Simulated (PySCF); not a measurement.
F4C2, in a box:

```
CELL_PARAMETERS angstrom
12.00000 0.00000 0.00000
0.00000 13.00000 0.00000
0.00000 0.00000 11.00000
ATOMIC_POSITIONS crystal
F 0.59793 0.41517 0.43942
C 0.51738 0.45319 0.50612
F 0.47237 0.38547 0.57945
C 0.48480 0.55003 0.50005
F 0.52979 0.61777 0.42673
F 0.40423 0.58806 0.56675
```

Base run:

- Program: PySCF 2.14.0
- Functional: PBE
- Potentials or basis: 6-31g* (all-electron)
- k mesh: 1 × 1 × 1
- Occupations: fixed
- Spin: no spin polarisation

Its results: gap between the frontier levels 5.82 eV.

Q: The run is repeated on the same cell with these changes: functional from PBE to M06-L. What comes out?

A: Gap between the frontier levels 6.41 eV.

Caveats: this is a molecule in a periodic box at the Γ point, so its band gap is the HOMO-LUMO gap; the basis of atomic orbitals isn't converged, which shifts pressures, moduli and gaps.

Of two timed runs behind this (inputs of 6 atoms), the shorter took 15 s of wall time and the longer 22 s, on 2 threads of Intel Xeon at 2.7 GHz. The hosts were shared, so the times are rough.
